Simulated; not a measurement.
**Kick test of a cell of LiAlH4**

The cell was found from a structure generator's guess, not taken from experiment.

The calculation used DFT PBE, scalar-relativistic, plane waves, PAW. Plane waves to 420 eV, a k mesh through Γ of 12×12×14 on the computed 6-atom cell and Gaussian smearing (0.10 eV); no spin polarisation.

The cell below (6 atoms, space group P-6m2 (No. 187)) is relaxed within its symmetry.

```
Li Al H
1.0
     4.44198    0.00000    0.00000
    -2.22099    3.84687    0.00000
     0.00000    0.00000    2.49707
Li Al H
1 1 4
Direct
  0.33333 0.66667 0.00000
  0.00000 0.00000 0.00000
  0.66667 0.33333 0.00000
  0.96801 0.48400 0.50000
  0.51600 0.48400 0.50000
  0.51600 0.03199 0.50000
```

For the test a repeat of it with 12 atoms (edges 2.50, 4.44, 7.69 Å) was strained at random (σ = 1.5 % a component), the atoms were moved at random (σ = 0.05 Å), and all was relaxed again on a coarse 8×6×4 mesh (in the run’s order of axes) with 0.20 eV smearing, with no symmetry imposed.

Q: Is the structure stable against such a distortion?

A: It doesn't return. The energy falls by 656 meV/atom on that mesh, the volume changes by 39.3 %, and the end has space group Amm2 (No. 38) at a loose tolerance. Relaxed again on a 14×8×8 mesh with 0.02 eV smearing, the new structure lies 660 meV/atom below the first (mesh in the axes of the run's cell; the cell below is made exact in the group named). Space group Amm2 (No. 38), orthorhombic, a = 2.746 Å, b = 5.277 Å, c = 8.212 Å. Around Li lie 4 H at 1.93 Å and 2 H at 2.32 Å; around Al lie 2 H at 1.70 Å; H on its first site is surrounded by 1 H at 0.76 Å; H on its second site has 1 Al at 1.70 Å and 2 Li at 1.93 Å.

```
CELL_PARAMETERS angstrom
2.74591 0.00000 0.00000
0.00000 2.63828 4.10593
0.00000 -2.63828 4.10593
ATOMIC_POSITIONS crystal
Li 0.50000 0.28735 0.28735
Al 0.00000 0.94800 0.94800
H 0.50000 0.63849 0.49381
H 0.00000 0.06426 0.56822
H 0.50000 0.49381 0.63849
H 0.00000 0.56822 0.06426
```

Wall time of the runs, where recorded: PBE single point (12 atoms), 4.8 s; PBE cell relaxation (3 runs, 6 to 12 atoms), 21 s to 3.5 min each. They ran on one thread of Intel Xeon 6975P-C (Granite Rapids). Launch command: `dft run input.yaml --threads 1 --pin off --max-ram 2048MiB --backend cpu --events-out ev --progress --plain --runs-dir out`. Each time covers all that its run computed. The hosts were shared, and the program was a development build.
